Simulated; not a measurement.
# LuP with and without relativity

```
Lu P
1.0
     0.00000    2.76267    2.76267
     2.76267    0.00000    2.76267
     2.76267    2.76267    0.00000
Lu P
1 1
Direct
  0.00000 0.00000 0.00000
  0.50000 0.50000 0.50000
```

The cell comes from a relaxation on PAW files under the same functional, begun from a database entry that needn't be the ground state.

All-electron LAPW under PBE, with a Γ-centred 13×13×13 k mesh, Fermi–Dirac smearing of 0.05 eV, no spin polarisation. The basis error target is 0.5 meV/atom. The same cell is solved at each level of relativity (Schrödinger's equation, the scalar-relativistic one, Dirac's), and each level may then relax the cell.

The elements are taken as Lu hcp, P black P, each relaxed on PAW files under the same functional and computed by the same method as the compound; zero-point and thermal terms are left out. PBE lacks dispersion, which leaves layered or molecular solids underbound, be they references or the compound itself. Formation energies keep the scalar-relativistic cells of compound and elements, so at the other levels neither side is at rest.

| level | P at the cell (GPa) | gap (eV) | ΔE(formation) at the fixed cells (eV/atom) | relaxed V (Å³/atom) |
| --- | --- | --- | --- | --- |
| scalar-relativistic | 0.00 | 0.00 | -1.579 | 21.09 |
| non-relativistic | ? | 0.00 | -1.697 | ? |
| with spin–orbit coupling | -0.32 | 0.00 | -1.578 | 21.01 |

**Question.** Fill in "relaxed V (Å³/atom)" for the row "non-relativistic".

**Answer.** 22.11.

**Question.** Give the missing entry: row "non-relativistic", column "P at the cell (GPa)".

**Answer.** 4.53.

**Question.** Does scalar relativity shrink or swell this crystal?

**Answer.** It shrinks it by 4.7 % in volume against the non-relativistic cell.

**Question.** How do the Löwdin populations move when relativity is switched off?

**Answer.** P 3s 1.44 → 1.47 electrons an atom. The projections hold only the shells that the free atoms fill, so charge of other character is partly counted to these shells and partly left out.

Run times: 6 timed runs behind this (inputs of 2 atoms) took 32 s to 12 min of wall time each (median 69 s), on one thread of Arm Neoverse V1. Launch command: `dft run input.yaml --threads 1 --pin off --max-ram 2048MiB --backend cpu --events-out ev --progress --plain --runs-dir out`. The hosts were shared, so the times are rough. The program was a development build.
